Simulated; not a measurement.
# Relaxing platinum (hcp)

Level of theory: DFT, PBE, plane waves (420 eV) with PAW, scalar-relativistic.

k-point mesh 13×13×7, Fermi-Dirac smearing 0.1 eV, no spin polarisation. Cell and atoms relax.

Starting structure:

```
Pt
1.0
     2.77405    0.00000    0.00000
    -1.38702    2.40239    0.00000
     0.00000    0.00000    4.53002
Pt
2
Direct
  0.33333 0.66667 0.25000
  0.66667 0.33333 0.75000
```

What cell does the relaxation end in?

P6_3/mmc with a = 2.767 Å, c = 4.757 Å (c/a = 1.719); 15.77 Å³ per atom against 15.09 at the start (4.5 %).

How much energy does the relaxation gain?

36.8 meV per atom.

Path of the relaxation (the plane waves are chosen anew near the end, which can shift the energy a little):

| step | E − E(final) (meV/atom) | V (Å³/atom) | P (GPa) | max force (eV/Å) |
| --- | --- | --- | --- | --- |
| 0 | 36.83 | 15.095 | 11.78 | 0.000 |
| 1 | 26.26 | 16.476 | -9.56 | 0.000 |
| 2 | 3.42 | 15.876 | -1.81 | 0.000 |
| 3 | 0.95 | 15.735 | 0.39 | 0.000 |
| 4 | 0.28 | 15.766 | 0.01 | 0.000 |
| 5 | 0.26 | 15.769 | 0.00 | 0.000 |
| 6 | 0.00 | 15.769 | 0.00 | 0.000 |

Time and hardware: the PBE relaxation behind this (2 atoms in its input) took 26 s (wall time) on one thread (processor not recorded). The program was a development build.
